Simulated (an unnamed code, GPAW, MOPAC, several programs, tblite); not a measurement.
Many methods on one cell: CaSe (honeycomb monolayer)

CaSe (honeycomb monolayer), relaxed with r2SCAN in the unnamed code, was computed with several methods. In-plane lattice: a = 4.767 Å, b = 4.767 Å, γ = 120.0°; thickness between the outer nuclei 0.00 Å. Ca has 3 Se at 2.75 Å; Se has 3 Ca at 2.75 Å. Spin-unpolarised throughout. Whether this structure exists isn't addressed.

```
Ca Se
1.0
     4.76670    0.00000    0.00000
    -2.38335    4.12808    0.00000
     0.00000    0.00000   24.60000
Ca Se
1 1
Direct
  0.33333 0.66667 0.33333
  0.66667 0.33333 0.33334
```
The sheet repeats along a and b alone.

Gaps and times are for a single point on this cell. Times are rough, from shared hosts (Arm Neoverse V1), and each method has its own mesh and cell size. A dagger marks a closed or tiny gap in a crystal that DFT finds insulating: a failure of the method or a wrong SCF state. PM7 (MOPAC): levels, charges or heat of formation failed a check of plausibility, so no values are given. PM6 (MOPAC), PM7 (MOPAC), GFN1-xTB (tblite), GFN2-xTB (tblite) treat a cluster of cells at its zone centre, which samples few k points: where these miss a band edge, the gap comes out too large for that reason alone. Gaps from k meshes are read at a limited set of points (mesh, symmetry points, PBE's band edges), so each method's own least gap may be somewhat smaller. xTB and the PM methods were fitted mostly to molecules, and can miss a solid's gap by electronvolts. Minimal bases can be far off for gaps. GLLB-SC's gap includes the derivative discontinuity. d marks a direct gap, i an indirect one (no mark: not told apart), a dash a value that wasn't computed or didn't pass its checks.

```csv
method,kind,gap (eV),atoms computed,processor time
PM7 (MOPAC),semi-empirical,–,8,–
PM6 (MOPAC),semi-empirical,4.54,8,–
GFN2-xTB (tblite),tight binding,1.65,8,–
GFN1-xTB (tblite),tight binding,0.28†,8,–
light PBE (260 eV and a coarse mesh),light plane-wave,3.00 i,2,2.8 s
PBE/single zeta (GPAW),small basis,3.11 i,2,–
PBE,semilocal,3.01 i,2,9.1 s
r2SCAN,semilocal,3.59 i,2,24 s
GLLB-SC (GPAW),model potential,7.13,2,–
```

Against r2SCAN (3.59 eV) and with closed or daggered gaps left aside, the nearest gap at the points sampled is that of PBE/single zeta (GPAW) (-0.48 eV) and the farthest that of GLLB-SC (GPAW) (+3.54 eV). r2SCAN is only a yardstick of convenience: semilocal gaps usually lie below measured ones, which GLLB-SC and hybrids aim to mend.

Spin-orbit coupling is left out.
